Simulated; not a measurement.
Notes on YbSn$_{3}$

```
Sn Yb
1.0
     4.62006    0.00000    0.00000
     0.00000    4.62006    0.00000
     0.00000    0.00000    4.62006
Sn Yb
3 1
Direct
  0.00000 0.50000 0.50000
  0.50000 0.00000 0.50000
  0.50000 0.50000 0.00000
  0.00000 0.00000 0.00000
```

Method: PBE, no spin polarisation; PAW, plane waves to 420 eV, 5×5×5 Γ-centred mesh, methfessel-paxton occupations (width 0.057 eV), atoms fixed.

- Stress: The pressure is 3.6 GPa (compression positive), so with the atoms held at these fractions the cell would first expand.
- Formation energy: -0.37 eV an atom against the elements' usual phases (free molecules for gases, crystals otherwise, with no correction for O₂ or N₂), so it is bound against them; other compounds may still compete. Relaxing would lower it.
- Charges: Bader charges in e: Yb +1.21, Sn -0.40. In the mean Yb gives up most and Sn takes most.
- Contacts: Sn–Sn at 3.27 Å: least valence density 0.17 e/Å³ and ELF 0.37 there. Sn–Yb at 3.27 Å: least valence density 0.14 e/Å³ and ELF 0.18 there. These are pseudo-fields; inside the PAW spheres they differ from the all-electron ones.
- Electronic structure: It is a metal, with about 3 states/eV a cell as the mean within 0.25 eV of the Fermi level, mostly Sn p (46 %), Yb f (27 %) and Yb d (14 %).

Origin: a known structure type with other elements, at an estimated volume, so it need not be a known compound. Caveats: no spin polarisation, so a magnetic state may lie lower; f levels without a U or exact exchange are poorly placed.

Time and hardware: the run behind this (4 atoms in its input) needed 19 s on one thread (processor not recorded). The program was a development build.
